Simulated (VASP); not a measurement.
# BN (F-43m) in VASP: single point with r2SCAN

Aim: the single point of BN with r2SCAN.

Everything below comes from runs of VASP 6.6.1. Logs are shortened: lines on timing, memory, paths and dates and some standing lists are left out, and cuts for length are marked.

**The experiment to reproduce.**

A printed reference work, monograph reports, for a bulk crystal of BN at 300 K: band gap 6.4 eV (indirect).

How close the calculation comes is told below.

## 1. The cell of the first run

Symmetry: F-43m, No. 216, cubic system. Conventional cell: a = 3.610 Å, b = 3.610 Å, c = 3.610 Å, α = 90.00°, β = 90.00°, γ = 90.00°. Within 2.1 Å of B (site symmetry -43m) lie 4 N at 1.56 Å. Within 2.1 Å of N (site symmetry -43m) lie 4 B at 1.56 Å.

## 2. Single point, r2SCAN

POSCAR

```
BN
1.0
    0.0000000000      1.8048245576      1.8048245576
    1.8048245576      0.0000000000      1.8048245576
    1.8048245576      1.8048245576      0.0000000000
B N
1 1
Direct
    0.0000000000      0.0000000000      0.0000000000
    0.2500000000      0.2500000000      0.2500000000
```

INCAR.step1

```
SYSTEM = BN
PREC = Accurate
ENCUT = 1460
ISMEAR = 0
SIGMA = 0.01
LREAL = .FALSE.
LASPH = .TRUE.
NELM = 120
NBANDS = 11
GGA = PE
ALGO = Normal
EDIFF = 1E-5
LWAVE = .TRUE.
LCHARG = .FALSE.
GGA_COMPAT = .FALSE.
```

INCAR.step2

```
SYSTEM = BN
PREC = Accurate
ENCUT = 1460
EDIFF = 1E-6
ISMEAR = 0
SIGMA = 0.01
LREAL = .FALSE.
LASPH = .TRUE.
NELM = 120
ALGO = Normal
ISIF = 2
LWAVE = .FALSE.
LCHARG = .TRUE.
METAGGA = R2SCAN
LMIXTAU = .TRUE.
LELF = .TRUE.
LVHAR = .TRUE.
NBANDS = 11
ISTART = 1
GGA_COMPAT = .FALSE.
```

KPOINTS

```
Automatic mesh
0
G
  12 12 12
  0 0 0
```

Potentials or basis: VASP PAW PBE potentials, release 64 (B_h, N_h).

On the command line:

```
cat potpaw_PBE.64/B_h/POTCAR potpaw_PBE.64/N_h/POTCAR > POTCAR
cp INCAR.step1 INCAR
mpirun -np 1 vasp_std > vasp.out
cp INCAR.step2 INCAR
mpirun -np 1 vasp_std > vasp.out
```

OUTCAR:

```text
SYSTEM = BN
   PREC = Accurate
   ENCUT = 1460
   EDIFF = 1E-6
   ISMEAR = 0
   LREAL = .FALSE.
   LASPH = .TRUE.
   NELM = 120
   ISIF = 2
   METAGGA = R2SCAN
   ISTART = 1

 ion  position               nearest neighbor table
   1  0.000  0.000  0.000-
   2  0.250  0.250  0.250-

  LATTYP: Found a face centered cubic cell.
 ALAT       =     3.6096491152

  Lattice vectors:

 A1 = (   0.0000000000,   1.8048245576,   1.8048245576)
 A2 = (   1.8048245576,   0.0000000000,   1.8048245576)
 A3 = (   1.8048245576,   1.8048245576,   0.0000000000)

Analysis of symmetry for initial positions (statically):
=====================================================================
 Subroutine PRICEL returns:
 Original cell was already a primitive cell.

 Routine SETGRP: Setting up the symmetry group for a
 face centered cubic supercell.

 Subroutine GETGRP returns: Found 24 space group operations
 (whereof 24 operations were pure point group operations)
 out of a pool of 48 trial point group operations.

The static configuration has the point symmetry T_d .

Analysis of symmetry for dynamics (positions and initial velocities):
=====================================================================
 Subroutine PRICEL returns:
 Original cell was already a primitive cell.

 Routine SETGRP: Setting up the symmetry group for a
 face centered cubic supercell.

 Subroutine GETGRP returns: Found 24 space group operations
 (whereof 24 operations were pure point group operations)
 out of a pool of 48 trial point group operations.

The dynamic configuration has the point symmetry T_d .

 Subroutine INISYM returns: Found 24 space group operations
 (whereof 24 operations are pure point group operations),
 and found     1 'primitive' translations

----------------------------------------------------------------------------------------

                                     Primitive cell

  volume of cell :      11.7580

  direct lattice vectors                    reciprocal lattice vectors
     0.000000000  1.804824558  1.804824558    -0.277035238  0.277035238  0.277035238
     1.804824558  0.000000000  1.804824558     0.277035238 -0.277035238  0.277035238
     1.804824558  1.804824558  0.000000000     0.277035238  0.277035238 -0.277035238

  length of vectors
     2.552407367  2.552407367  2.552407367     0.479839107  0.479839107  0.479839107

  position of ions in fractional coordinates (direct lattice)
     0.000000000  0.000000000  0.000000000
     0.250000000  0.250000000  0.250000000

  ion indices of the primitive-cell ions
   primitive index   ion index
                 1           1
                 2           2

----------------------------------------------------------------------------------------

 KPOINTS: Automatic mesh

Automatic generation of k-mesh.
 Grid dimensions read from file:
 generate k-points for:   12   12   12

 Generating k-lattice:

  Cartesian coordinates                     Fractional coordinates (reciprocal lattice)
    -0.023086270  0.023086270  0.023086270     0.083333333  0.000000000  0.000000000
     0.023086270 -0.023086270  0.023086270     0.000000000  0.083333333  0.000000000
     0.023086270  0.023086270 -0.023086270     0.000000000  0.000000000  0.083333333

  Length of vectors
     0.039986592  0.039986592  0.039986592

  Shift w.r.t. Gamma in fractional coordinates (k-lattice)
     0.000000000  0.000000000  0.000000000

 Subroutine IBZKPT returns following result:
 ===========================================

 Found     72 irreducible k-points:

 Following reciprocal coordinates:
            Coordinates               Weight
  0.000000  0.000000  0.000000      1.000000
  0.083333  0.000000  0.000000      8.000000
  0.166667  0.000000  0.000000      8.000000
  0.250000  0.000000  0.000000      8.000000
  0.333333  0.000000  0.000000      8.000000
  0.416667  0.000000  0.000000      8.000000
[... 16 lines left out ...]
  0.500000  0.166667  0.000000     24.000000
 -0.416667  0.166667  0.000000     24.000000
 [... further k-points ...]
   k-points           NKPTS =     72   k-points in BZ     NKDIM =     72   number of bands    NBANDS=     11
   number of dos      NEDOS =    301   number of ions     NIONS =      2
   total plane-waves  NPLWV =  32768
   dimension x,y,z NGX =    32 NGY =   32 NGZ =   32
   dimension x,y,z NGXF=    64 NGYF=   64 NGZF=   64
   ions per type =               1   1
   NGX,Y,Z   is equivalent  to a cutoff of  20.84, 20.84, 20.84 a.u.
   NGXF,Y,Z  is equivalent  to a cutoff of  41.69, 41.69, 41.69 a.u.
 SYSTEM =  BN
   PREC   = accura    normal or accurate (medium, high low for compatibility)
   ISTART =      1    job   : 0-new  1-cont  2-samecut
   ICHARG =      0    charge: 1-file 2-atom 10-const
   ISPIN  =      1    spin polarized calculation?
   LNONCOLLINEAR =      F non collinear calculations
   LSORBIT =      F    spin-orbit coupling
   LASPH  =      T    aspherical Exc in radial PAW
   ENCUT  = 1460.0 eV 107.31 Ry   10.36 a.u.   7.95  7.95  7.95*2*pi/ulx,y,z
   NELM   =    120;   NELMIN=  2; NELMDL=  0     # of ELM steps
   EDIFF  = 0.1E-05   stopping-criterion for ELM
   LREAL  =      F    real-space projection
   EDIFFG = 0.1E-04   stopping-criterion for IOM
   NSW    =      0    number of steps for IOM
   IBRION =     -1    ionic relax: 0-MD 1-quasi-New 2-CG
   NFREE  =      0    steps in history (QN), initial steepest desc. (CG)
   ISIF   =      2    stress and relaxation
   ISYM   =      2    0-nonsym 1-usesym 2-fastsym
   POTIM  = 0.5000    time-step for ionic-motion
   TEBEG  =    0.0;   TEEND  =   0.0 temperature during run
   PSTRESS=    0.0 pullay stress
   NELECT =       8.0000    total number of electrons
   NUPDOWN=      -1.0000    fix difference up-down
   EMIN   =  10.00;   EMAX   =-10.00  energy-range for DOS
   EFERMI =   0.00;   METHOD = LEGACY
   ISMEAR =     0;   SIGMA  =   0.01  broadening in eV -4-tet -1-fermi 0-gaus
   EFERMI_NEDOS =   21; number of points for ismear=-14 and -15
   IALGO  =     38    algorithm
   IMIX   =      4    mixing-type and parameters
     AMIX     =   0.40;   BMIX     =  1.00
     AMIX_MAG =   1.60;   BMIX_MAG =  1.00
  volume/ion in A,a.u.               =       5.88        39.67
  Fermi-wavevector in a.u.,A,eV,Ry     =   1.439881  2.720980 28.208365  2.073256
  Thomas-Fermi vector in A             =   2.558687
   LORBIT       =      0    0 simple, 1 ext, 2 COOP (PROOUT), +10 PAW based schemes
   METAGGA = R2SCAN    functional components
   LHFCALC =     F    Hartree Fock is set to
   AEXX    =    0.0000 exact exchange contribution
   IVDW    =     0    specifies the selected vdW correction
   LEPSILON=     F    determine dielectric tensor
   LRPA    =     F    only Hartree local field effects (RPA)
 non-spin polarized calculation
 Gauss-broadening in eV      SIGMA  =   0.01
  energy-cutoff  :     1460.00
  volume of cell :       11.76
 maximum number of plane-waves:      1524
   NGX = 15   NGY = 15   NGZ = 15

 number of electron       8.0000000 magnetization

 Free energy of the ion-electron system (eV)
  ---------------------------------------------------
  ext. energy  EPLUGINS =         0.00000000
  ---------------------------------------------------
  free energy    TOTEN  =       -19.20399588 eV

  energy without entropy =      -19.20399588  energy(sigma->0) =      -19.20399588

 E-fermi :   9.0463     XC(G=0): -13.7800

 val. band max:        8.9853151284   @ k =   0.0000   0.0000   0.0000
 cond. band min:      13.9833372553   @ k =   0.5000   0.5000   0.0000
 fundamental gap:      4.9980221269
 Fermi energy:         9.0463243748

 k-point     1 :       0.0000    0.0000    0.0000
  band No.  band energies     occupation
      1     -12.3489      2.00000
      2       8.9853      2.00000
      3       8.9853      2.00000
      4       8.9853      2.00000
      5      18.5570      0.00000
      6      18.5570      0.00000
      7      18.5570      0.00000
      8      20.1251      0.00000
      9      35.2147      0.00000
     10      37.7429      0.00000
     11      37.7429      0.00000

 k-point     2 :       0.0833    0.0000    0.0000
  band No.  band energies     occupation
      1     -12.1734      2.00000
      2       8.0321      2.00000
      3       8.7988      2.00000
      4       8.7988      2.00000
      5      18.7815      0.00000
      6      18.8457      0.00000
      7      18.8457      0.00000
      8      20.7135      0.00000
      9      35.0098      0.00000
     10      35.6466      0.00000
     11      35.6466      0.00000

 k-point     3 :       0.1667    0.0000    0.0000
  band No.  band energies     occupation
      1     -11.6539      2.00000
      2       5.8348      2.00000
      3       8.3433      2.00000
      4       8.3433      2.00000
      5      19.0955      0.00000
      6      19.5164      0.00000
      7      19.5164      0.00000
      8      22.1358      0.00000
      9      34.0430      0.00000
     10      34.0430      0.00000
     11      34.4330      0.00000

 k-point     4 :       0.2500    0.0000    0.0000
  band No.  band energies     occupation
      1     -10.8167      2.00000
      2       3.2557      2.00000
      3       7.8152      2.00000
      4       7.8152      2.00000
      5      19.3783      0.00000
      6      20.1516      0.00000
      7      20.1516      0.00000
      8      23.5884      0.00000
      9      33.6534      0.00000
     10      33.6534      0.00000
     11      33.8547      0.00000

 k-point     5 :       0.3333    0.0000    0.0000
  band No.  band energies     occupation
      1      -9.7321      2.00000
      2       0.7667      2.00000
      3       7.3631      2.00000
      4       7.3631      2.00000
      5      19.6177      0.00000
      6      20.4650      0.00000
      7      20.4650      0.00000
      8      24.6516      0.00000
      9      33.6352      0.00000
     10      34.5513      0.00000
     11      34.5513      0.00000
[... 211 lines left out ...]
 k-point    21 :       0.3333    0.1667    0.0000
  band No.  band energies     occupation
      1      -9.9014      2.00000
      2       2.6152      2.00000
      3       6.1040      2.00000
      4       6.3860      2.00000
      5      17.7907      0.00000
      6      22.1668      0.00000
      7      22.7071      0.00000
      8      22.7699      0.00000
      9      29.6785      0.00000
     10      37.0310      0.00000
     11      38.3957      0.00000

 k-point    22 :       0.4167    0.1667    0.0000
  band No.  band energies     occupation
      1      -8.8105      2.00000
      2       0.4470      2.00000
      3       5.7086      2.00000
      4       5.9111      2.00000
      5      18.1977      0.00000
      6      22.2920      0.00000
      7      22.8424      0.00000
      8      23.7405      0.00000
      9      30.7146      0.00000
     10      36.7929      0.00000
     11      38.8322      0.00000

 k-point    23 :       0.5000    0.1667    0.0000
  band No.  band energies     occupation
      1      -7.8373      2.00000
      2      -1.1434      2.00000
      3       5.0967      2.00000
      4       5.9862      2.00000
      5      18.5562      0.00000
      6      22.2102      0.00000
      7      22.5688      0.00000
      8      25.1802      0.00000
      9      31.1193      0.00000
     10      37.0278      0.00000
     11      38.0608      0.00000

 k-point    24 :      -0.4167    0.1667    0.0000
  band No.  band energies     occupation
      1      -7.6552      2.00000
      2      -1.4120      2.00000
      3       4.6779      2.00000
      4       6.3147      2.00000
      5      19.0269      0.00000
      6      22.0591      0.00000
      7      22.1473      0.00000
      8      25.8716      0.00000
      9      31.4121      0.00000
     10      35.6088      0.00000
     11      37.3377      0.00000

 [... further k-points ...]
[... 5 lines left out ...]
  --------------------------------------------------------------------------------------
  -------------------------------------------------------------------------------------
  Total       -0.0320308     -0.0320308     -0.0320308     -0.0000000      0.0000000     -0.0000000
  in kB       -4.3645890     -4.3645890     -4.3645890     -0.0000000      0.0000000     -0.0000000
  external PRESSURE =      -4.3645890 kB  Pullay stress =       0.0000000 kB

 VOLUME and BASIS-vectors are now :
 -----------------------------------------------------------------------------
  energy-cutoff  :     1460.00
  volume of cell :       11.76
      direct lattice vectors                 reciprocal lattice vectors
     0.000000000  1.804824558  1.804824558    -0.277035238  0.277035238  0.277035238
     1.804824558  0.000000000  1.804824558     0.277035238 -0.277035238  0.277035238
     1.804824558  1.804824558  0.000000000     0.277035238  0.277035238 -0.277035238

 POSITION                                       TOTAL-FORCE (eV/Angst)
 -----------------------------------------------------------------------------------
      0.00000      0.00000      0.00000         0.000000     -0.000000      0.000000
      0.90241      0.90241      0.90241        -0.000000      0.000000     -0.000000
 -----------------------------------------------------------------------------------
    total drift:                               -0.000000     -0.000000     -0.000000

  FREE ENERGIE OF THE ION-ELECTRON SYSTEM (eV)
  ---------------------------------------------------
  free  energy   TOTEN  =       -19.2039958752 eV

  energy  without entropy=      -19.2039958752  energy(sigma->0) =      -19.20399588
```

Wall time 2.8 min (1 thread of AMD EPYC 7R43 (Zen 3), shared host); peak memory 0.16 GiB.

Results:

| Property | Result |
| --- | --- |
| Free energy | -19.2040 eV |
| Pressure | -0.4 GPa |
| Band gap on the k mesh | 5.00 eV (least direct gap 9.57 eV) |

Caveat: the PAW data sets were made with another functional, which shifts forces and pressure a little.

## 3. Comparison with measurements

Step 2. Against the measured gap of BN, 6.4 eV (indirect; 300 K; a printed reference work, monograph), the calculated 5.00 eV is off by -1.40 eV. The value is that of r2SCAN on a finite k mesh, which can miss the band edges, without temperature or zero-point motion.
